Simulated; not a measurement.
# Metal on semiconductor: Si/SnSe2/Ca, part 3 of 4

Wanted: barrier heights, local density of states and T(E) for Si/SnSe2/Ca. The semiconductor is Si diamond(111), undoped, with its far face capped by hydrogen, and the metal is Ca fcc(111), with SnSe2 1T layers between them (two layers in the relaxed core). After relaxation the nearest pair at the metal is Ca–Se at 2.76 Å, along the normal. The common net has a side of 3.84 Å, which strains the semiconductor by -0.7 %, the layer between by +0.0 % and the metal by -1.6 %, against typed lattice constants near PBE's. The first steps treat the bulk crystals alone.

PBE+D3(BJ) DFT, plane waves, PAW files (the session's first sound run).

So far. Step 4 (Relaxation): The largest force component on a free atom ends at 0.029 eV/Å. At one or more of this run's solves the program warned of density in the dipole ramp over its bound, where dipole, forces and levels can be off.

**5. The contact's transmission, atomic planes in the barrier 3, gap between the electrodes 8.61 Å**

This step: PBE DFT, plane waves, PAW files; ballistic transmission by layer matching between semi-infinite leads.

System of this step: Si/SnSe2/Ca. The cell holds 25 atoms: 12 Si, 2 Se, 1 Sn, 9 Ca and 1 H. Cell: a = 3.840 Å, b = 3.840 Å, c = 65.485 Å, α = 90.0°, β = 90.0°, γ = 120.0°. Regions: left electrode, 12 atoms (12 Si); barrier, 3 atoms (2 Se and 1 Sn); right electrode, 9 atoms (9 Ca). Vacuum lies along c.

The semiconductor is one lead and the metal the other. The lead's open channels mark its band edges against the Fermi level.

The input, input.yaml:

```yaml
crystal:
  lattice:
    - [3.84, 0.0, 0.0]
    - [-1.92, 3.3255375505, 0.0]
    - [0.0, 0.0, 65.484841579]
  atoms:
    - { symbol: Si, position: [0.0, 0.0, 0.1298010317] }
    - { symbol: Si, position: [0.33333333, 0.66666667, 0.1416980968] }
    - { symbol: Si, position: [0.33333333, 0.66666667, 0.1775531119] }
    - { symbol: Si, position: [0.66666667, 0.33333333, 0.189450177] }
    - { symbol: Si, position: [0.66666667, 0.33333333, 0.225305192] }
    - { symbol: Si, position: [0.0, 0.0, 0.2372022571] }
    - { symbol: Si, position: [0.0, 0.0, 0.2730572722] }
    - { symbol: Si, position: [0.33333333, 0.66666667, 0.2849543373] }
    - { symbol: Si, position: [0.33333333, 0.66666667, 0.3208093524] }
    - { symbol: Si, position: [0.66666667, 0.33333333, 0.3327064174] }
    - { symbol: Si, position: [0.66666667, 0.33333333, 0.3685898659] }
    - { symbol: Si, position: [0.0, 0.0, 0.3800538839] }
    - { symbol: Se, position: [0.0, 0.0, 0.4153770274] }
    - { symbol: Sn, position: [0.66666667, 0.33333333, 0.4432933018] }
    - { symbol: Se, position: [0.33333333, 0.66666667, 0.4695070215] }
    - { symbol: Ca, position: [0.33333333, 0.66666667, 0.5115934491] }
    - { symbol: Ca, position: [0.66666667, 0.33333333, 0.5588933643] }
    - { symbol: Ca, position: [0.0, 0.0, 0.6063649625] }
    - { symbol: Ca, position: [0.33333333, 0.66666667, 0.6541549742] }
    - { symbol: Ca, position: [0.66666667, 0.33333333, 0.7019449859] }
    - { symbol: Ca, position: [0.0, 0.0, 0.7497349976] }
    - { symbol: Ca, position: [0.33333333, 0.66666667, 0.7975250093] }
    - { symbol: Ca, position: [0.66666667, 0.33333333, 0.845315021] }
    - { symbol: Ca, position: [0.0, 0.0, 0.8931050327] }
    - { symbol: H, position: [0.0, 0.0, 0.1068949673] }
kpoints:
  mp_grid: { grid: [8, 8, 1] }
scf:
  occupations: { method: fermi_dirac, width: 0.1 }
  max_iter: 150
hamiltonian:
  xc: pbe
efield:
  axis: 3
  dipole_correction: true
output:
  transmission:
    kmesh: [12, 12]
    e_range: [-2.5, 2.5]
    de: 0.05
    leads: [[4, 6], [20, 21]]
  dos: { projected: true, e_range: [-6, 5], de: 0.05 }
  write_potential: true
  write_density: true
  volumetric_format: npy
  elf: true
```

The run is started by

```bash
> dft run input.yaml --threads 4 --pin off --max-ram 16384MiB --backend cpu --events-out ev --progress --plain --runs-dir out
```

Numbers of over 12 decimals in the logs are rounded to 6 here.

Log:

```text
[...]
Crystal: 25 atoms, lattice volume = 836.246 Å³
Basis set: ecut = 420 eV, 16275 PW (Γ)
Bands: 118, of which v1, the nominal top of the filled ones, is band 93 counted from 1 (92 counted from 0)
Symmetry: 6 space group operations
[...]
k-points: 10 of 64 (time reversal used)
[...]
SCF iter   1: F=—  HF=-40960.842485 eV  |F-HF|=—  |Δ(HF+E_count)|=         —  Δρ=3.89e-3  dr2=3.70e1  ethr=1.77e-3  p=0.048 e·Å  D=1.04e-2 V/Å  ΔV_dip=-0.68 eV  dr2_dipole=1.80e1  V_vac-E_F(+/−)=2.68/3.46 eV  ⟨swp⟩=18.7  Hψ=8547  notcnv=0
[...]
SCF iter  14: F=-40960.565044 eV  HF=-40960.565044 eV  |F-HF|=5.76e-8  |Δ(HF+E_count)|=  9.31e-10  Δρ=1.10e-6  dr2=7.74e-8  ethr=5.41e-11  p=0.097 e·Å  D=2.09e-2 V/Å  ΔV_dip=-1.37 eV  dr2_dipole=1.50e-9  V_vac-E_F(+/−)=2.88/4.33 eV  ⟨swp⟩=3.0  Hψ=1750  notcnv=0
[...]
SCF 1 converged in 14 iterations: F = -40960.565044 eV  dr2 = 7.74e-8
[...]
transmission: 106 of 1026 steps passed
transmission: 206 of 1026 steps passed
[...]
transmission: 1026 of 1026 steps passed
WARN: The output density's exchange-correlation potential varies sharply where the density is thin. Do not read a vacuum level from v_tot or v_xc, or from such a field of the output density. On a cell that repeats whose density bears no net charge and no dipole along the vacuum's axis use v_es (v_loc + v_h of the components); under efield.dipole_correction with no amplitude use v_es + v_field, which holds any externa [...]
SCF converged after 14 iterations
Free energy (F): -40960.565044 eV
[...]
Internal energy: -40960.168440 eV  (E = F + TS)
E sigma→0 (E₀):  -40960.366742 eV
Entropy (-TS):   -0.396604 eV (-15.864 meV/atom)
Fermi energy:    4.331345 eV
Dipole field:    D = 0.020890 V/Å  (p = 0.096543 e·Å, saw-weighted, corrected)
Work function:   Φ+ = 2.8790 eV (in doubt: plateau slope 4.3e-1 eV/Å)   Φ− = 4.3291 eV
[...]
--- Band table (eV; the first three rows and the last of 10) ---
  k-point 0: bands = [... 89 lower, 3.8429, 4.0051, 4.0051, 4.0765, 4.3091, 4.6268, 4.9748, 5.3099, ... 21 higher]
  k-point 1: bands = [... 89 lower, 3.4979, 3.6407, 3.8384, 4.3374, 4.4109, 4.6826, 5.0241, 5.3362, ... 21 higher]
  k-point 2: bands = [... 89 lower, 3.5170, 3.6089, 4.0428, 4.1711, 4.4953, 4.8445, 5.1239, 5.2546, ... 21 higher]
  k-point 9: bands = [... 89 lower, 4.1444, 4.2305, 4.2785, 4.3276, 4.4309, 4.5867, 4.7132, 4.7471, ... 21 higher]
--- Transmission ---
  basis      : 109 plane waves across, 54 finite elements along
  points     : 19, standing for a mesh of 12 x 12
  energies   : 101 from -2.500000 to 2.500000 eV about the Fermi level, 0.050000 eV apart; the leads are filled to 0.000000 eV, and channels, transmission and decay are at 0.000000 eV
  crystal 0  : Si2, at the sites [4, 6], period 3.1270 Å, over 17.20 Å; its Hamiltonian steps by up to 5.9 meV
    offset         : up to 0.0000 Å between an atom of the period and one for which it stands
    channels       : 0.000000e0 a spin
    conductance    : none, the energies end too early or step too widely for 300 K: set another output.transmission.e_range or a lower de, or, where they end at an eighth of basis.ecutwfc, a higher one
    slowest decay  : 0.0845 /Å at (0.0000, 0.0000)
  crystal 1  : Ca1, at the sites [20, 21], period 3.1295 Å, over 21.91 Å; its Hamiltonian steps by up to 7.6 meV
[...]
channels       : 1.111111e0 a spin
[...]
junction   : crystal 0 to crystal 1, 16.32 to 47.53 Å
    transmission   : 0.000000e0 a spin
[...]
```

The job ended after 2.3 min (4 threads of Arm Neoverse V2, shared host; peak memory 2.7 GiB; 8.9 min of CPU time).

This step gave:

* free energy: -40960.5650 eV
* Fermi energy: 4.331 eV
* level to which the leads are filled: 0 eV from the Fermi level
* transmission at the Fermi level (a spin, zone mean): 0
* channels of the lower lead: 0
* channels of the upper lead: 1.111
* potential step in the lower lead: 5.9 meV
* potential step in the upper lead: 7.6 meV

One spin. Table of transmission, zone mean by energy, zero at the Fermi level:

```csv
energy (eV),"transmission, zone mean"
-2.50,0.107
-2.35,0.0875
-2.25,0.0707
-2.10,0.125
-1.95,0.142
-1.80,0.148
-1.70,0.140
-1.55,0.124
-1.40,0.0867
-1.30,0.0589
-1.15,0.0693
-1.00,0.107
-0.90,0.0398
-0.75,0.0334
-0.60,0
-0.45,0
-0.35,0
-0.20,0
-0.05,0
0.00,0
0.05,0
0.20,0
0.35,0.00194
0.45,0.00579
0.60,0.00898
0.75,0.00686
0.90,0.0170
1.00,0.0701
1.15,0.194
1.25,0.357
1.30,0.277
1.40,0.307
1.55,0.418
1.70,0.437
1.80,0.494
1.95,0.357
2.10,0.358
2.25,0.291
2.35,0.186
2.50,0.111
```

One spin. Open channels, zone mean against energy, zero at the Fermi level:

```csv
energy (eV),lower lead,upper lead
-2.400,1.72,0.424
-2.200,1.59,0.507
-2.000,1.42,0.590
-1.800,1.30,0.590
-1.600,1.22,0.632
-1.400,0.854,0.757
-1.200,0.646,0.840
-1.000,0.396,0.861
-0.800,0.312,0.812
-0.600,0.146,0.896
-0.400,0.0208,0.833
-0.200,0,0.625
0.000,0,1.11
0.200,0,0.778
0.400,0.125,1.07
0.600,0.292,1.30
0.800,0.5,1.05
1.000,0.75,1.38
1.200,0.924,1.11
1.400,1.32,1.07
1.600,1.49,0.944
1.800,1.99,0.903
2.000,2.15,0.778
2.200,2.32,0.611
2.400,2.03,0.583
```

Projected DOS an atom over height of the atomic layer and energy from the Fermi level. Layers: H Si Si Si Si Si Si Si Si Si Si Si Si Se Sn Se Ca Ca Ca Ca Ca Ca Ca Ca Ca; projections on atoms miss part of the total, and the computed bands can run out at the top of the range; a column is the mean of 2 neighbouring layers, the last of those left over.

Values in states/eV, 22 rows by 13 columns, each cell a mean:
```
0.07 0.18 0.23 0.25 0.28 0.23 0.28 0.24 0.04 0.02 0.03 0.02 0.04
0.02 0.08 0.12 0.11 0.12 0.10 0.06 0.05 0.11 0.06 0.07 0.07 0.11
0.00 0.01 0.03 0.04 0.04 0.03 0.05 0.09 0.25 0.16 0.13 0.09 0.11
0.00 0.00 0.00 0.01 0.02 0.06 0.28 0.52 0.29 0.15 0.16 0.19 0.24
0.00 0.01 0.02 0.03 0.05 0.11 0.39 0.48 0.51 0.50 0.50 0.49 0.57
0.06 0.10 0.11 0.09 0.08 0.13 0.44 0.53 0.52 0.54 0.57 0.60 0.63
0.10 0.18 0.22 0.24 0.22 0.22 0.47 0.36 0.50 0.62 0.60 0.55 0.55
0.14 0.28 0.33 0.34 0.31 0.28 0.48 0.66 0.47 0.60 0.61 0.68 0.57
0.23 0.48 0.51 0.48 0.44 0.35 0.51 0.52 0.31 0.42 0.40 0.36 0.46
0.31 0.71 0.72 0.69 0.74 0.63 0.67 0.59 0.34 0.34 0.39 0.37 0.44
0.29 0.67 0.61 0.55 0.56 0.60 0.74 0.76 0.30 0.49 0.40 0.49 0.40
0.38 0.87 0.59 0.71 0.68 0.78 0.69 0.69 0.17 0.23 0.27 0.20 0.24
0.36 0.79 0.74 0.75 0.69 0.60 0.62 0.67 0.18 0.25 0.24 0.27 0.26
0.37 0.65 0.65 0.57 0.71 0.72 0.79 1.03 0.23 0.24 0.26 0.25 0.20
0.45 0.60 0.64 0.60 0.59 0.59 0.64 0.85 0.19 0.11 0.12 0.12 0.11
0.39 0.45 0.52 0.63 0.56 0.57 0.66 0.70 0.09 0.14 0.14 0.14 0.05
0.49 0.47 0.40 0.46 0.49 0.44 0.61 0.61 0.02 0.01 0.01 0.01 0.00
0.61 0.50 0.49 0.40 0.37 0.37 0.58 0.38 0.01 0.00 0.00 0.00 0.00
0.05 0.09 0.12 0.13 0.19 0.28 0.60 0.41 0.01 0.00 0.00 0.00 0.00
0.10 0.11 0.16 0.15 0.15 0.19 0.30 0.28 0.01 0.00 0.00 0.00 0.00
0.12 0.13 0.19 0.18 0.15 0.18 0.12 0.07 0.00 0.00 0.00 0.00 0.00
0.09 0.14 0.18 0.17 0.15 0.16 0.10 0.05 0.00 0.00 0.00 0.00 0.00
```
Columns: height of the atomic layer (Å) from 7.75 to 58.5 (not evenly spaced); rows upwards: energy from the Fermi level (eV) from -6 to 1.1.

Valence density in the ca plane at fractional y = 0.000, with atoms of Si and Se and Ca and H within 0.2 Å of it. It is the smooth field of the valence electrons, not physical close to the nuclei.

Ten steps, logarithmic in the rise over the least value, from '0' (0 e/Å³) to '9' (32 e/Å³), each cell a mean:
```
00000000000110011248862100000000000000000000
00000000000111111123431100000000000000000000
00000000000111100011111000000000000000000000
00111100000111000000000011111110000000000000
01112110000110000000000011111111000000000000
00111110000111000000000011111111000000000000
00011100000111100001110000000100000000000000
00000000000111111112221000000000000000000000
00000000000111111236642100000000000000000000
00000000000110012259972100000000000000000000
```
Columns run along c (16.0 Å, from fractional 0.31 to 0.55 of the cell), rows up along a (3.8 Å). Atoms in or near the plane, at fractional coordinates: Si at (0.38, 0.00), Se at (0.42, 0.00).

ELF in the ca plane at fractional y = 0.000, with atoms of Si and Se and Ca and H within 0.2 Å of it. It is the smooth field of the valence electrons, not physical close to the nuclei.

Ten even steps from '0' (0.02) to '9' (0.95), each cell a mean:
```
34531000000000024433378753476300000000001246
78741001122100026876566778885210011111100113
88742113566421136898633578864222234554210000
77643236899743335777411244432233356776410000
56543357999854344564200000012333357777510011
66543347999853345665310012212333357777510011
88742225788632236887522467653222345665310000
88741012344210136887655678875211122332100001
46641000011000025653467776776200000000001235
32431000000000024324378741366300000000001357
```
Columns run along c (16.0 Å, from fractional 0.28 to 0.52 of the cell), rows up along a (3.8 Å). Atoms in or near the plane, at fractional coordinates: Si at (0.38, 0.00), Se at (0.42, 0.00).

Electrostatic potential energy in the ca plane at fractional y = 0.000, with atoms of Si and Se and Ca and H within 0.2 Å of it. With pseudopotentials it is smooth inside the atoms' cores, unlike the true potential.

Ten even steps from '0' (-38 eV) to '9' (8 eV), each cell a mean:
```
60002764675589999999999999999999999999997400
75226885455799999999999999999999999999998631
88788998878998899999999998889999998899999877
88899999999988888999999988888999988889999998
88899999999987788888999987778999887788999999
88899999999987788888999988788999887788999999
88889999999988889999999988888999988889999888
87567887556899999999999999899999999999998764
72003774564689999999999999999999999999998510
50001665776589999999999999999999999999987300
```
Columns run along c (16.0 Å, from fractional 0.37 to 0.61 of the cell; values clipped at the 3rd and 97th percentile), rows up along a (3.8 Å). Atoms in or near the plane, at fractional coordinates: Si at (0.38, 0.00), Se at (0.42, 0.00), Ca at (0.61, 0.00).

The semiconductor's channels close between -0.35 and +0.25 eV. In the worse lead the potential repeats within 7.6 meV, which the program lets pass. At one or more of this run's solves the program warned of density in the dipole ramp over its bound, where dipole, forces and levels can be off.

**6. The contact's transmission, atomic planes in the barrier 6, gap between the electrodes 14.41 Å**

System of this step: Si/SnSe2/Ca. The cell holds 28 atoms: 12 Si, 4 Se, 2 Sn, 9 Ca and 1 H. Cell: a = 3.840 Å, b = 3.840 Å, c = 71.280 Å, α = 90.0°, β = 90.0°, γ = 120.0°. Regions: left electrode, 12 atoms (12 Si); barrier, 6 atoms (4 Se and 2 Sn); right electrode, 9 atoms (9 Ca). Vacuum lies along c.

A thicker layer between them.

The input, input.yaml:

```yaml
crystal:
  lattice:
    - [3.84, 0.0, 0.0]
    - [-1.92, 3.3255375505, 0.0]
    - [0.0, 0.0, 71.2798513205]
  atoms:
    - { symbol: Si, position: [0.0, 0.0, 0.1192482846] }
    - { symbol: Si, position: [0.33333333, 0.66666667, 0.1301781254] }
    - { symbol: Si, position: [0.33333333, 0.66666667, 0.1631181489] }
    - { symbol: Si, position: [0.66666667, 0.33333333, 0.1740479897] }
    - { symbol: Si, position: [0.66666667, 0.33333333, 0.2069880132] }
    - { symbol: Si, position: [0.0, 0.0, 0.217917854] }
    - { symbol: Si, position: [0.0, 0.0, 0.2508578775] }
    - { symbol: Si, position: [0.33333333, 0.66666667, 0.2617877183] }
    - { symbol: Si, position: [0.33333333, 0.66666667, 0.2947277418] }
    - { symbol: Si, position: [0.66666667, 0.33333333, 0.3056575825] }
    - { symbol: Si, position: [0.66666667, 0.33333333, 0.3386237279] }
    - { symbol: Si, position: [0.0, 0.0, 0.349155728] }
    - { symbol: Se, position: [0.0, 0.0, 0.3816071209] }
    - { symbol: Sn, position: [0.66666667, 0.33333333, 0.4072538186] }
    - { symbol: Se, position: [0.33333333, 0.66666667, 0.42951584] }
    - { symbol: Se, position: [0.0, 0.0, 0.4663344022] }
    - { symbol: Sn, position: [0.66666667, 0.33333333, 0.488553227] }
    - { symbol: Se, position: [0.33333333, 0.66666667, 0.5126357868] }
    - { symbol: Ca, position: [0.33333333, 0.66666667, 0.5513006128] }
    - { symbol: Ca, position: [0.66666667, 0.33333333, 0.5947550728] }
    - { symbol: Ca, position: [0.0, 0.0, 0.6383672582] }
    - { symbol: Ca, position: [0.33333333, 0.66666667, 0.6822719702] }
    - { symbol: Ca, position: [0.66666667, 0.33333333, 0.7261766822] }
    - { symbol: Ca, position: [0.0, 0.0, 0.7700813942] }
    - { symbol: Ca, position: [0.33333333, 0.66666667, 0.8139861062] }
    - { symbol: Ca, position: [0.66666667, 0.33333333, 0.8578908183] }
    - { symbol: Ca, position: [0.0, 0.0, 0.9017955303] }
    - { symbol: H, position: [0.0, 0.0, 0.0982044697] }
kpoints:
  mp_grid: { grid: [8, 8, 1] }
scf:
  occupations: { method: fermi_dirac, width: 0.1 }
  max_iter: 150
hamiltonian:
  xc: pbe
efield:
  axis: 3
  dipole_correction: true
output:
  transmission:
    kmesh: [12, 12]
    e_range: [-2.5, 2.5]
    de: 0.05
    leads: [[4, 6], [23, 24]]
  dos: { projected: true, e_range: [-6, 5], de: 0.05 }
  write_potential: true
  write_density: true
  volumetric_format: npy
```

Log:

```text
[...]
Crystal: 28 atoms, lattice volume = 910.248 Å³
Basis set: ecut = 420 eV, 17735 PW (Γ)
Bands: 144, of which v1, the nominal top of the filled ones, is band 116 counted from 1 (115 counted from 0)
Symmetry: 6 space group operations
[...]
k-points: 10 of 64 (time reversal used)
[...]
SCF iter   1: F=—  HF=-57924.184380 eV  |F-HF|=—  |Δ(HF+E_count)|=         —  Δρ=5.04e-3  dr2=8.24e1  ethr=1.77e-3  p=0.067 e·Å  D=1.32e-2 V/Å  ΔV_dip=-0.94 eV  dr2_dipole=3.99e1  V_vac-E_F(+/−)=2.60/3.69 eV  ⟨swp⟩=18.0  Hψ=9905  notcnv=0
[...]
SCF iter  14: F=-57923.841008 eV  HF=-57923.841009 eV  |F-HF|=3.34e-8  |Δ(HF+E_count)|=   1.43e-9  Δρ=7.01e-7  dr2=4.34e-8  ethr=4.33e-11  p=0.098 e·Å  D=1.96e-2 V/Å  ΔV_dip=-1.39 eV  dr2_dipole=2.41e-9  V_vac-E_F(+/−)=2.81/4.33 eV  ⟨swp⟩=2.0  Hψ=1629  notcnv=0
[...]
SCF 1 converged in 14 iterations: F = -57923.841008 eV  dr2 = 4.34e-8
[...]
transmission: 123 of 1197 steps passed
transmission: 241 of 1197 steps passed
[...]
transmission: 1197 of 1197 steps passed
[...]
SCF converged after 14 iterations
Free energy (F): -57923.841008 eV
[...]
Internal energy: -57923.377282 eV  (E = F + TS)
E sigma→0 (E₀):  -57923.609145 eV
Entropy (-TS):   -0.463726 eV (-16.562 meV/atom)
Fermi energy:    4.774586 eV
Dipole field:    D = 0.019521 V/Å  (p = 0.098198 e·Å, saw-weighted, corrected)
Work function:   Φ+ = 2.8141 eV (in doubt: plateau slope 6.6e-1 eV/Å)   Φ− = 4.3269 eV (in doubt: plateau slope 1.2e-2 eV/Å)
[...]
--- Band table (eV; the first three rows and the last of 10) ---
  k-point 0: bands = [... 112 lower, 4.2433, 4.3849, 4.3849, 4.5900, 4.7488, 5.0597, 5.4027, 5.7030, ... 24 higher]
  k-point 1: bands = [... 112 lower, 3.9379, 4.0520, 4.2081, 4.7858, 5.1187, 5.2000, 5.4633, 5.7727, ... 24 higher]
  k-point 2: bands = [... 112 lower, 3.9033, 4.0550, 4.4860, 4.7174, 4.9341, 5.2632, 5.4230, 5.5889, ... 24 higher]
  k-point 9: bands = [... 112 lower, 4.5930, 4.6741, 4.7198, 4.7682, 4.8744, 4.9997, 5.0485, 5.1678, ... 24 higher]
--- Transmission ---
  basis      : 109 plane waves across, 63 finite elements along
  points     : 19, standing for a mesh of 12 x 12
[...]
channels       : 0.000000e0 a spin
[...]
slowest decay  : 0.0858 /Å at (0.0000, 0.0000)
[...]
channels       : 1.111111e0 a spin
[...]
junction   : crystal 0 to crystal 1, 16.32 to 53.33 Å
    transmission   : 0.000000e0 a spin
[...]
```

The job ended after 2.8 min (4 threads; peak memory 3.4 GiB).

Numbers from this step:

```yaml
free_energy: -57923.8410 eV
fermi_energy: 4.775 eV
potential_step_in_the_lower_lead: 14.2 meV
potential_step_in_the_upper_lead: 7.4 meV
```

One spin. Table of transmission, zone mean by energy, zero at the Fermi level:

energy (eV), transmission, zone mean and a bar:
```
   -2.450      0.148 ##############
   -2.400      0.110 ##########
   -2.200      0.148 ##############
   -2.100      0.248 #######################
   -2.000      0.174 ################
   -1.800      0.246 #######################
   -1.600      0.277 ##########################
   -1.400      0.148 ##############
   -1.200      0.081 #######
   -1.000      0.049 #####
   -0.800      0.015 #
   -0.600      0.000 
   -0.400      0.000 
   -0.200      0.000 
    0.000      0.000 
    0.200      0.000 
    0.400      0.012 #
    0.600      0.008 #
    0.800      0.009 #
    1.000      0.012 #
    1.200      0.030 ###
    1.400      0.103 ##########
    1.600      0.181 #################
    1.800      0.325 ##############################
    2.000      0.116 ###########
    2.200      0.059 #####
    2.400      0.020 ##
```

One spin. The open channels, zone mean by energy, zero at the Fermi level:

```csv
energy (eV),lower lead,upper lead
-2.400,1.72,0.424
-2.200,1.59,0.507
-2.000,1.47,0.590
-1.800,1.30,0.590
-1.600,1.22,0.632
-1.400,0.854,0.757
-1.200,0.646,0.840
-1.000,0.396,0.861
-0.800,0.312,0.812
-0.600,0.146,0.896
-0.400,0.0208,0.833
-0.200,0,0.625
0.000,0,1.11
0.200,0,0.778
0.400,0.125,1.07
0.600,0.333,1.30
0.800,0.5,1.05
1.000,0.75,1.38
1.200,0.924,1.11
1.400,1.32,1.07
1.600,1.49,0.944
1.800,1.99,0.903
2.000,2.11,0.778
2.200,2.32,0.611
2.400,2.08,0.583
```

Projected DOS an atom over height of the atomic layer and energy from the Fermi level. Layers: H Si Si Si Si Si Si Si Si Si Si Si Si Se Sn Se Se Sn Se Ca Ca Ca Ca Ca Ca Ca Ca Ca; projections on atoms miss part of the total, and the computed bands can run out at the top of the range; a column is the mean of 2 neighbouring layers, the last of those left over.

Ten even steps from '0' (0.00 states/eV) to '9' (1.03 states/eV), each cell a mean:
```
01222231310000
01111100210000
00000024321110
00000024431111
00000025343334
00000122134555
01111132145555
12222243476666
24443366663443
25666567983334
27666555664334
37565676552332
37676667552222
36766778662222
46655556551101
34565566871111
44344465430000
65443353420000
00111253630000
01111244310000
11111111000000
01111100000000
```
Columns: height of the atomic layer (Å) from 7.75 to 62.7 (not evenly spaced); rows upwards: energy from the Fermi level (eV) from -6 to 1.25.

The semiconductor's channels close between -0.35 and +0.25 eV. In the worse lead the potential repeats within 14 meV, which the program lets pass. At one or more of this run's solves the program warned of density in the dipole ramp over its bound, where dipole, forces and levels can be off.

[end of part 3 of 4]

[Logs are printed without paths, hosts, clocks, repeated set-up lines and the standing remarks that a program may print on its own settings, such as how far it seeks lower states.]

[Hosts, paths, dates, database ids (printed as entryN), source tags and the programs' standing remarks are cut or masked in the printed files.]
